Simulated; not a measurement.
Structure search for La2Ta2O

These are results of DFT PBE, scalar-relativistic, plane waves, PAW, not measurements. Settings: cutoff 420 eV, Γ-centred meshes spaced at most about 0.3 Å⁻¹, and about 0.25 Å⁻¹ or finer for metals (2π included), Gaussian smearing. No spin polarisation.

Formation energies are uncorrected and refer to the elements' standard structures at the same level (O₂ as a molecule).

All energies are static (0 K, no zero-point motion). Larger cells and other orderings weren't all tried, so the list isn't exhaustive. Spin–orbit coupling, which can matter for Ta, is left out.

Invented guesses were relaxed alike, and ends that match in structure were merged. ΔE counts from the first row. Coordination counts La or Ta atoms around O (for each partner element, those within 1.25 times its shortest distance or 1.15 times the sum of covalent radii, where it is the nearest in units of that sum or under 1.3; a slash parts the counts of unlike sites). The ends were matched against large subsets of the Crystallography Open Database and the Materials Project, so a missing match doesn't prove that a structure is unreported.

```
#                         reached from  type and space group  atoms  Å³/atom  coordination  ΔE (meV/atom)  gap on mesh (eV)  in databases
1  a cell proposed by chemical analogy      P4/nmm (No. 129)     10     25.8           O 4              0              0.00      no match
2  a cell proposed by chemical analogy       P-3m1 (No. 164)     15     22.2         O 4/6            110              0.00      no match
3  a cell proposed by chemical analogy       P-3m1 (No. 164)      5     22.0           O 6            258              0.00      no match
```

The lowest: Space group P4/nmm (No. 129), tetragonal, a = 3.764 Å, c = 18.186 Å. La on its first site has 4 O at 2.32 Å and 8 La at 3.76–3.79 Å; La on its second site has 5 Ta at 3.29–3.36 Å and 4 La at 3.76 Å; around Ta on its first site lie 1 Ta at 2.74 Å, 4 Ta at 2.94 Å and 4 La at 3.36 Å; around Ta on its second site lie 1 Ta at 2.74 Å, 8 Ta at 2.94–3.06 Å and 1 La at 3.29 Å; around O lie 4 La at 2.32 Å and 4 O at 2.66 Å. Its energy over the elements is −0.83 eV/atom. It lies below the elements, which doesn't yet make it stable against other compounds or structures. An observed structure of this formula, if there is one, may be missing.

```yaml
crystal:
  lattice:
    - [3.76434, 0.00000, 0.00000]
    - [0.00000, 3.76434, 0.00000]
    - [0.00000, 0.00000, 18.18585]
  atoms:
    - { symbol: La, position: [0.00000, 0.50000, 0.92578] }
    - { symbol: La, position: [0.50000, 0.00000, 0.07422] }
    - { symbol: La, position: [0.00000, 0.50000, 0.27781] }
    - { symbol: La, position: [0.50000, 0.00000, 0.72219] }
    - { symbol: Ta, position: [0.50000, 0.00000, 0.39065] }
    - { symbol: Ta, position: [0.50000, 0.00000, 0.54128] }
    - { symbol: Ta, position: [0.00000, 0.50000, 0.60935] }
    - { symbol: Ta, position: [0.00000, 0.50000, 0.45872] }
    - { symbol: O, position: [0.50000, 0.50000, 0.00000] }
    - { symbol: O, position: [0.00000, 0.00000, 0.00000] }
```

The second: Space group P-3m1 (No. 164), trigonal, a = 3.462 Å, c = 32.101 Å. Around La on its first site lie 6 O at 2.41–2.55 Å, 6 La at 3.46 Å, 3 La at 3.74 Å and 3 La at 4.15 Å; La on its second site is surrounded by 1 O at 2.29 Å, 6 La at 3.46 Å, 3 La at 3.85 Å, 6 O at 4.15 Å and 3 La at 4.15 Å; around Ta on its first site lie 6 Ta at 2.79–2.86 Å and 6 Ta at 3.46 Å; around O on a site of symmetry 3m lie 4 La at 2.29–2.41 Å; 4 more sites not described. Counting La or Ta atoms around O, the first has O 4 and the second has O 4/6. Cells relaxed within their symmetry can be saddle points. Some structure types and database cells were kept out of the candidates from the start, so a known form may be missing.
